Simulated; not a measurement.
ZnH: convergence with smearing width

Crystal: ZnH.

```
CELL_PARAMETERS angstrom
2.94802 0.00000 0.00000
0.00000 2.94802 0.00000
0.00000 0.00000 2.94802
ATOMIC_POSITIONS crystal
Zn 0.51882 0.50307 0.49608
H 0.99866 0.01087 0.00933
```

The cell was built by a generator and needn't be a form met in nature.

The cell isn't the ideal one: atoms moved at random, drawn with an rms of 0.05 Å.

```yaml
Program: an electronic-structure code
Task: convergence study
Functional: r2SCAN
Potentials_or_basis: built-in PAW
Cutoff: "500 eV (not typed: the program's choice for these potentials)"
k_mesh: 7 × 7 × 7
Occupations: fermi-dirac, width 0.3 eV
Spin: no spin polarisation
```

These are the settings of the first run; the series varies smearing width, with any setting tied to it.

Hardware: 2 threads of Arm Neoverse V2, on a shared host.

| smearing width | energy less the tightest run, at zero smearing (meV/atom) | pressure (GPa) | largest force (eV/Å) | SCF cycles | CPU time (s) | peak memory (GiB) |
| --- | --- | --- | --- | --- | --- | --- |
| 0.3 eV | -2.82 | -11.12 | 0.138 | 7 | 13 | 0.41 |
| 0.2 eV | -1.94 | -11.30 | 0.137 | 7 | 12 | 0.41 |
| 0.15 eV | -1.58 | -11.36 | 0.136 | 7 | 12 | 0.41 |
| 0.1 eV | -1.28 | -11.40 | 0.135 | 6 | 12 | 0.41 |
| 0.05 eV | -0.85 | -11.42 | 0.135 | 6 | 12 | 0.41 |
| 0.025 eV | -0.35 | -11.41 | 0.135 | 6 | 12 | 0.41 |
| 0.01 eV | -0.05 | -11.40 | 0.137 | 6 | 12 | 0.41 |
| 0.005 eV | 0.00 | -11.41 | 0.140 | 7 | 13 | 0.41 |

Against the tightest run, the energy stays within 1 meV/atom from 0.05 eV on; the pressure stays within 0.1 GPa from 0.15 eV on; the largest force stays within 0.005 eV/Å from 0.3 eV on. Narrower smearing needs a denser k mesh, so at a fixed mesh the narrowest width isn't the most accurate. The tightest run that finished is the yardstick and may itself not be fully converged.

Caveat, for the tightest run too: the PAW data sets come from PBE, with cores solved anew for the run's functional, which leaves a small shift of forces and pressure.
